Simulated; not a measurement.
Method: DFT PBE, scalar-relativistic, plane waves, PAW. Settings: cutoff 420 eV, Γ-centred meshes spaced at most about 0.3 Å⁻¹, and about 0.25 Å⁻¹ or finer for metals (2π included), Gaussian smearing. Spin is collinear in cells that carry moments; the others ran without spin or lost their moments.

Temperature and zero-point effects are left out.

Two relaxed structures of NbIn₂Se₃:

A. (no moments) Space group P4/mmm (No. 123), tetragonal, a = 5.587 Å, c = 9.732 Å. Nb is surrounded by 2 Se at 2.40 Å and 4 In at 2.79 Å; In has 2 Nb at 2.79 Å; Se on a site of symmetry 4/mmm is surrounded by 2 Se at 2.47 Å; Se on a site of symmetry 4mm is surrounded by 1 Nb at 2.40 Å and 1 Se at 2.47 Å.

B. (parallel moments up to 3.2 μB) Space group P6/mmm (No. 191), hexagonal, a = 7.292 Å, c = 3.676 Å. In has 6 Se at 2.79 Å, 2 In at 3.68 Å, 3 In at 4.21 Å and 3 Nb at 4.21 Å; Nb has 2 Nb at 3.68 Å, 12 Se at 4.08 Å and 6 In at 4.21 Å; around Se lie 4 In at 2.79 Å, 6 Se at 3.65–3.68 Å and 4 Nb at 4.08 Å.

Question: Which would you expect to be lower, and how large is the difference?

Answer: A is lower, by 0.39 eV/atom. A has space group P4/mmm (No. 123), 50.6 Å³/atom and no gap on its mesh; B has space group P6/mmm (No. 191), 28.2 Å³/atom and no gap. Counting Se atoms around In and Nb (those within 1.25 times the shortest such distance or 1.15 times the sum of covalent radii; the shortest distance is added where it is long for a bond), A has Nb 2, In 4 from 3.7 Å and B has Nb 12 from 4.1 Å, In 6. A holds Se–Se units of three or more atoms (shortest 2.47 Å); in B the shortest Se–Se distance is 3.65 Å. Their magnetic states differ too. The lower one is the more open, so pressure narrows the difference. Even the lower one lies +0.20 eV/atom against the reference forms of the elements (uncorrected), so neither is stable at this level. Both come from invented guesses. The lowest form computed isn't among them: it has space group P-3m1 (No. 164), 26.4 Å³/atom and lies 0.68 eV/atom below the best shown.

In P4/mmm an odd number of electrons in the primitive cell allows no gap without spin; a larger cell or a magnetic state could open one. A magnetic state wasn't ruled out in cells without spin, among them P4/mmm. The magnetic state reached may not be the lowest. Cells relaxed within their symmetry can be saddle points. Some candidate types were left out of the draw beforehand, so a known form may be missing.
